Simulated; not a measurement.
Structure relaxation of ZnCr

Theory: DFT PBE, scalar-relativistic, plane waves, PAW.

The start puts ZnCr on the nickel arsenide structure type (P6_3/mmc, No. 194), with Zn in place of Ni, Cr in place of As, at a guessed volume.

Input of the last, converged step (default PAW datasets):

```yaml
crystal:
  lattice:
    - [3.6341566665, 0.0, 0.0]
    - [-1.8170783333, 3.1472719945, 0.0]
    - [0.0, 0.0, 5.1643142327]
  atoms:
    - { symbol: Zn, position: [0.0, 0.0, 0.0] }
    - { symbol: Zn, position: [0.0, 0.0, 0.5] }
    - { symbol: Cr, position: [0.3333333333, 0.6666666667, 0.25] }
    - { symbol: Cr, position: [0.6666666667, 0.3333333333, 0.75] }
basis:
  ecutwfc: 420
kpoints:
  mp_grid: { grid: [12, 12, 10] }
hamiltonian:
  xc: pbe
scf:
  occupations: { method: gaussian, width: 0.1 }
output:
  forces: true
  stress: true
  eigenvalues: true
relax:
  adjacent_minimum: "off"
  f_tol: 0.01
  max_steps: 80
  cell: { stress_tol: 0.05 }
```

Launched as:

```bash
dft run input.yaml --threads 1 --pin off --max-ram 2560MiB --backend cpu --events-out ev --progress --plain --runs-dir out
```

The run took 44 s on 1 thread of Arm Neoverse V1 (shared host), peak memory 0.46 GiB.

The program printed at the end:

```
SCF converged after 8 iterations
Free energy (F): -13389.369700 eV
Harris-Foulkes:  -13389.369700 eV  (|F-HF|=3.64e-12)
Internal energy: -13389.344223 eV  (E = F + TS)
E sigma→0 (E₀):  -13389.356961 eV
Entropy (-TS):   -0.025477 eV (-6.369 meV/atom)
Fermi energy:    12.547556 eV
--- Per-component energies (eV) ---
  E_band       = -327.089426
  E_kinetic    = 946.537024
  E_local      = -6093.966202  (includes V_loc(G=0)·N_el)
  E_nonlocal   = 1374.248145
  E_hartree    = 2577.776628
  E_xc         = -554.439978
  E_vxc        = -460.828050  (∫ρ·V_xc dr)
  E_paw        = -6031.983690  (= ΣΔE_a)
  E_vpaw       = -1248.633601  (= ΣTr[D̂ρ^β])
  E_aug_tail   = 0.000021  (compensation charges beyond the density's cutoff)
  E_ewald      = -5607.516172
  E_smearing   = -0.025477  (= −TS)
  E_closure    =  0.000000  (closes the sum)
  Σ components = -13389.369700   (vs F -13389.369700, Δ=0.00e0)
--- Forces (eV/Å), atoms counted from 1 ---
  atom   1  Zn     0.00000000     0.00000000     0.00000000
  atom   2  Zn     0.00000000     0.00000000     0.00000000
  atom   3  Cr     0.00000000     0.00000000     0.00000000
  atom   4  Cr     0.00000000     0.00000000     0.00000000
  max |Σ_I F_I| component: 9.25e-17 eV/Å
--- Stress (GPa, compression-positive) ---
        0.022039       0.000000       0.000000
        0.000000       0.022039       0.000000
        0.000000       0.000000      -0.047087
  P = ⅓ Tr σ = -0.0010 GPa (-0.010 kbar)
--- Relaxed structure (2 steps of the walk, 2 accepted, 1 SCFs on fresh bases) ---
  F+E_penalty+E_count = -13389.36969965 eV   max|allowed force component| = 1.804e-16 eV/Å   (the final SCF, on the basis selected at the relaxed cell)
  cell:  # Å, volume = 59.0682 Å³
    - [3.634765, 0.000000, 0.000000]
    - [-1.817383, 3.147799, 0.000000]
    - [0.000000, 0.000000, 5.162625]
  atoms:
    - { symbol: Zn, position: [0.000000, 0.000000, 0.000000] }
    - { symbol: Zn, position: [0.000000, 0.000000, 0.500000] }
    - { symbol: Cr, position: [0.333333, 0.666667, 0.250000] }
    - { symbol: Cr, position: [0.666667, 0.333333, 0.750000] }
```

Absolute energies hang on the potentials; compare differences alone.

The result has space group P6_3/mmc (No. 194). Zn has 6 Cr at 2.46 Å and 2 Zn at 2.58 Å; Cr is coordinated by 6 Zn at 2.46 Å.

Against the elements it lies at 1.05 eV/atom. Formation energies are uncorrected and refer to the elements' standard structures at the same level.

The k mesh leaves about 4 meV/atom of noise in metals.

A structure relaxed within its symmetry needn't be a true minimum.